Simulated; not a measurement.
This input for CuCl2, relaxed from a CdI2-type start to space group C2/m (read at 0.02 Å) was spoiled on purpose:

```yaml
crystal:
  lattice:
    - [3.514514661116, -0.1323396122084, 0.1096540146988]
    - [-1.871866796617, 3.24216839679, 2.353491385614e-12]
    - [0.1618390231984, 0.09343780360277, 6.6181248657]
  atoms:
    - { symbol: Cu, position: [0.0, -1.387778780781e-17, 0.0], spin: 1.0 }
    - { symbol: Cl, position: [0.3611196057, 0.68055980285, 0.2040909144] }
    - { symbol: Cl, position: [0.6388803943, 0.31944019715, 0.7959090856] }
basis:
  ecutwfc: 420
  ecutrho_ratio: 4
kpoints:
  mp_grid: { grid: [10, 10, 6] }
hamiltonian:
  xc: pbe
  hubbard: { sites: [{ species: Cu, l: d, u_eff: 4.0 }] }
scf:
  occupations: { method: gaussian, width: 0.05 }
  max_iter: "yes please"
output:
  forces: true
  stress: true
magnetization:
  spin_polarized: true
```

Launched as:
```sh
dft run input.yaml --threads 2 --pin off --max-ram 2662MiB --backend cpu --events-out ev --progress --plain --runs-dir out
```

What is wrong with it?

A value of the wrong type. Against the sound input: scf.max_iter: "yes please".

What the program printed:

```
Error: YAML parse error: error: line 20 column 13: invalid u64
  --> <input>:20:13
   |
```

The input was refused before any iteration. Cost: 0.02 s on 2 threads of Arm Neoverse V2, on a shared host, peak memory 0.022 GiB. The run before the change (PBE+U (U_eff = 4 eV on Cu 3d), 420 eV, 10×10×6 mesh) gave:

| run | P (GPa) | gap on the mesh (eV) | cell moment (μB) | largest force component (eV/Å) |
| --- | --- | --- | --- | --- |
| sound | 0.0 | 0.42 | 1.00 | 0.010 |

The two runs also differ in their start: the sound one had the moments 0.58, 0.00, 0.00 μB typed, and went on from the state of an earlier run.

The Crystallography Open Database holds a cell of this formula and space group, from which this one stands far in volume, proportions or bonds. The database's entry of this formula in the relaxed cell's space group, C2/m, has axes of 3.300 × 6.635 × 6.904 Å and 21.92 Å³/atom (1993), the relaxed one 3.744 × 5.959 × 6.621 Å and 24.57.

Of that run: With a Hubbard U or exact exchange the result depends on the state in which the open shell ends, and a lower one can't be excluded. The moments were started parallel, and the real magnetic order may be another.
